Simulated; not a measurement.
**Two runs on ZrTi**

The cell was built from the L10 type and relaxed in the same program, and has space group P4/mmm; it needn't be a known or the stable phase.

First run: DFT, PBEsol, all-electron LAPW, scalar-relativistic.

Command: `dft run input.yaml --threads 1 --pin off --max-ram 2048MiB --backend cpu --events-out ev --progress --plain --runs-dir out` The run took 110 s on 1 thread of Intel(R) Xeon(R) Processor @ 2.50GHz (Skylake/Cascade Lake), with other jobs on the host, peak memory 0.64 GiB.

```yaml
crystal:
  lattice:
    - [3.0582431341, 0.0, 0.0]
    - [0.0, 3.0582431341, 0.0]
    - [0.0, 0.0, 4.1660393762]
  atoms:
    - { symbol: Ti, position: [0.0, 0.0, 0.0] }
    - { symbol: Zr, position: [0.5, 0.5, 0.5] }
kpoints:
  mp_grid: { grid: [13, 13, 10] }
scf:
  occupations: { method: fermi_dirac, width: 0.05 }
hamiltonian:
  xc: pbesol
  pseudopotentials:
    kind: all_electron
    lapw: { basis_error: 0.00025 }
    nuclear_model: point
output:
  forces: true
  stress: true
  eigenvalues: true
```

Result: converged; pressure -0.01 GPa; no gap on the k mesh; 12 SCF iterations.

The input is then changed:

```diff
@@ -8,5 +8,5 @@
     - { symbol: Zr, position: [0.5, 0.5, 0.5] }
 kpoints:
-  mp_grid: { grid: [13, 13, 10] }
+  mp_grid: { grid: [20, 20, 15], shift: [0.5, 0.5, 0.5] }
 scf:
   occupations: { method: fermi_dirac, width: 0.05 }
```

What does the second run give?

It converged; energy at zero smearing -0.6 meV/atom from the first run; pressure -0.02 GPa; no gap on the k mesh; 10 SCF iterations.
